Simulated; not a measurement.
Input

```yaml
crystal:
  lattice:
    - [3.9995049241, 0.0, 0.0]
    - [-1.9997524621, 3.4636728668, 0.0]
    - [0.0, 0.0, 2.4602926257]
  atoms:
    - { symbol: Co, position: [1.0, 0.0, 0.0], spin: 1.716 }
    - { symbol: Co, position: [0.3333333333, 0.6666666667, 0.5], spin: 1.78 }
    - { symbol: Co, position: [0.6666666667, 0.3333333333, 0.5], spin: 1.78 }
hamiltonian:
  xc: rpbe
  pseudopotentials:
    kind: paw
    paw:
      Co: "pseudopotentials/Co.paw"
basis:
  ecutwfc: 420
  fft_grid_basis: typed
kpoints:
  mp_grid: { grid: [12, 12, 17], shift: [0, 0, 0] }
magnetization:
  spin_polarized: true
scf:
  occupations: { method: fermi_dirac, width: 0.05 }
```

Output

```
Engine: dft, aarch64-unknown-linux-gnu
Pseudopotentials: kind: paw
Pseudopotential: Co, paw, valence charge 17, recommended cutoff 420 eV (normal) 
Functional definition: RPBE
  parameter kappa = 0.804
  parameter beta = 0.06672455060314922
  exchange = rpbe_x(kappa = kappa, mu = beta*pi^2/3)
  correlation = pbe_c(beta = beta)
Crystal: 3 atoms, lattice volume = 34.082 Å³
Basis set: ecut = 420 eV, 669 PW (Γ)
Bands: 34, of which v1, the nominal top of the filled ones, is band 26 counted from 1 (25 counted from 0)
Symmetry: 24 space group operations
Space group: P6/mmm (ITA 191), of the structure as read, at distance tolerance 3.2e-5 Å
Magnetic group: BNS 191.233 (UNI 1463), of the structure as read, at distance tolerance 3.2e-5 Å
k-points: 171 of 2448
Non-local potential: Co, projectors of the file, l = 0: 3, l = 1: 2, l = 2: 3, l = 3: 1
PAW form: soft (Blöchl's): semilocal exchange-correlation on the pseudo side does not see the compensation charge
PAW frozen core: Co, regenerated for the run's functional, and the local potential with it (the file was generated under x = pbe(κ = 0.804, μ = 0.2195149727645171), c = pbe(β = 0.06672455060314922))
PAW one-centre angular grid: Co, 590 points (default); XC on 64 Gauss nodes
Initial density: superposition of atomic densities (chi_scale 0.1, normalization cell)
Starting moments: Σ|m| = 5.276 μB on 3 of 3 sites
Initial wavefunctions: pseudopotential atomic-orbital guess
Functional: x = rpbe, c = pbe(β = 0.06672455060314922)
SCF iter   1: F=—  HF=-15391.635256 eV  |F-HF|=—  |Δ(HF+E_count)|=         —  Δρ=1.02e-1 (↑1.22e-2 ↓1.02e-1)  dr2=2.45e0  dr2_m=6.86e-1  M=5.339 μB ∫|m|=5.540 μB  β_m=0.30  ethr=3.10e-3  ⟨swp⟩=5.6  Hψ=39348  notcnv=0
Mixer restart at iter 1: flushing history
SCF iter   2: F=—  HF=-15391.021709 eV  |F-HF|=—  |Δ(HF+E_count)|=   6.14e-1  Δρ=4.93e-2 (↑2.89e-2 ↓4.93e-2)  dr2=1.73e-1  dr2_m=4.58e-1  M=5.336 μB ∫|m|=5.612 μB  β_m=0.41  ethr=3.10e-3  ⟨swp⟩=2.2  Hψ=18669  notcnv=0  defer=418
SCF iter   3: F=—  HF=-15392.140441 eV  |F-HF|=—  |Δ(HF+E_count)|=    1.12e0  Δρ=1.81e-2 (↑1.67e-2 ↓1.81e-2)  dr2=8.73e-3  dr2_m=9.01e-2  M=5.231 μB ∫|m|=5.612 μB  β_m=0.53  ethr=3.38e-4  ⟨swp⟩=2.5  Hψ=18361  notcnv=0  defer=418
SCF iter   4: F=—  HF=-15392.797719 eV  |F-HF|=—  |Δ(HF+E_count)|=   6.57e-1  Δρ=1.05e-2 (↑1.05e-2 ↓8.93e-3)  dr2=7.52e-2  dr2_m=2.04e-3  M=5.113 μB ∫|m|=5.596 μB  β_m=0.77  ethr=1.71e-5  ⟨swp⟩=2.3  Hψ=24121  notcnv=0  defer=382
SCF iter   5: F=—  HF=-15392.905535 eV  |F-HF|=—  |Δ(HF+E_count)|=   1.08e-1  Δρ=2.36e-2 (↑1.27e-2 ↓2.36e-2)  dr2=3.28e-1  dr2_m=1.35e-2  M=5.068 μB ∫|m|=5.584 μB  β_m=0.49  ethr=1.71e-5  ⟨swp⟩=3.0  Hψ=25079  notcnv=0  defer=377  recentre
SCF iter   6: F=—  HF=-15392.895861 eV  |F-HF|=—  |Δ(HF+E_count)|=   9.67e-3  Δρ=2.79e-3 (↑1.54e-3 ↓2.79e-3)  dr2=1.16e-3  dr2_m=1.07e-3  M=5.055 μB ∫|m|=5.577 μB  β_m=0.65  ethr=1.71e-5  ⟨swp⟩=2.5  Hψ=25689  notcnv=0  defer=399
SCF iter   7: F=—  HF=-15392.897664 eV  |F-HF|=—  |Δ(HF+E_count)|=   1.80e-3  Δρ=1.74e-3 (↑1.74e-3 ↓6.10e-4)  dr2=7.92e-4  dr2_m=1.20e-4  M=5.043 μB ∫|m|=5.585 μB  β_m=0.61  ethr=2.27e-6  ⟨swp⟩=2.0  Hψ=21113  notcnv=0  defer=397
SCF iter   8: F=—  HF=-15392.897911 eV  |F-HF|=—  |Δ(HF+E_count)|=   2.47e-4  Δρ=3.22e-4 (↑1.73e-4 ↓3.22e-4)  dr2=2.61e-5  dr2_m=1.36e-5  M=5.048 μB ∫|m|=5.586 μB  β_m=0.81  ethr=1.55e-6  ⟨swp⟩=2.0  Hψ=21414  notcnv=0  defer=397
SCF iter   9: F=—  HF=-15392.898002 eV  |F-HF|=—  |Δ(HF+E_count)|=   9.10e-5  Δρ=9.58e-5 (↑6.76e-5 ↓9.58e-5)  dr2=5.26e-6  dr2_m=5.41e-7  M=5.046 μB ∫|m|=5.586 μB  β_m=0.77  ethr=5.11e-8  ⟨swp⟩=2.0  Hψ=16220  notcnv=0  defer=397
SCF iter  10: F=—  HF=-15392.898005 eV  |F-HF|=—  |Δ(HF+E_count)|=   2.40e-6  Δρ=2.52e-5 (↑4.49e-6 ↓2.52e-5)  dr2=1.57e-7  dr2_m=6.06e-8  M=5.046 μB ∫|m|=5.586 μB  β_m=0.79  ethr=1.03e-8  ⟨swp⟩=2.0  Hψ=15244  notcnv=0  defer=397
SCF iter  11: F=—  HF=-15392.898005 eV  |F-HF|=—  |Δ(HF+E_count)|=   1.51e-8  Δρ=1.30e-5 (↑5.15e-6 ↓1.30e-5)  dr2=8.03e-8  dr2_m=5.97e-9  M=5.046 μB ∫|m|=5.586 μB  β_m=0.83  ethr=3.08e-10  ⟨swp⟩=1.8  Hψ=13495  notcnv=0  defer=397
SCF iter  12: F=-15392.898005 eV  HF=-15392.898005 eV  |F-HF|=2.17e-8  |Δ(HF+E_count)|=   1.52e-9  Δρ=7.85e-6 (↑1.23e-6 ↓7.85e-6)  dr2=2.50e-8  dr2_m=3.61e-9  M=5.046 μB ∫|m|=5.586 μB  ethr=1.57e-10  ⟨swp⟩=1.0  Hψ=26590  notcnv=0
SCF 1 converged in 12 iterations: F = -15392.898005 eV  dr2 = 2.50e-8
SCF converged after 12 iterations
Magnetization: 5.0457 μB (28.0228 up, 22.9772 down)
Absolute magnetization: 5.5876 μB (∫|ρ↑−ρ↓|, with the PAW one-centre terms)
Spin contamination: 0.1016 ħ² per cell (⟨S²⟩ above its minimum at these occupations)
Per-site moments (μB) at R_I (Å): [(1.7302710464328734, 1.01487070810125), (1.7817478883292552, 0.9525100383743385), (1.7817478883292557, 0.9525100383743385)]
Free energy (F): -15392.898005 eV
Harris-Foulkes:  -15392.898005 eV  (|F-HF|=2.17e-8)
Internal energy: -15392.880962 eV  (E = F + TS)
E sigma→0 (E₀):  -15392.889483 eV
Entropy (-TS):   -0.017043 eV (-5.681 meV/atom)
Fermi energy:    17.932889 eV
--- Per-component energies (eV) ---
  E_band       = -776.195714
  E_kinetic    = 1357.188444
  E_local      = -8721.194293  (includes V_loc(G=0)·N_el)
  E_nonlocal   = 1362.376448
  E_hartree    = 3652.437696
  E_xc         = -476.201600
  E_vxc        = -613.417144  (∫ρ·V_xc dr)
  E_paw        = -4561.200383  (= ΣΔE_a)
  E_vpaw       = -1466.030582  (= ΣTr[D̂ρ^β])
  E_aug_tail   = 0.000315  (compensation charges beyond the density's cutoff)
  E_ewald      = -8006.148629
  E_core_change = -0.138959  (= ΣΔE_core)
  E_smearing   = -0.017043  (= −TS)
  E_closure    = -0.000000  (closes the sum)
  Σ components = -15392.898005   (vs F -15392.898005, Δ=0.00e0)
```

Command:

```sh
dft run input.yaml --threads 2 --pin off --max-ram 5120MiB --backend cpu --events-out ev --progress --plain --runs-dir out
```

On 2 threads of Arm Neoverse V1 (shared host) this took about 17 s of wall time and 32 s of CPU time.
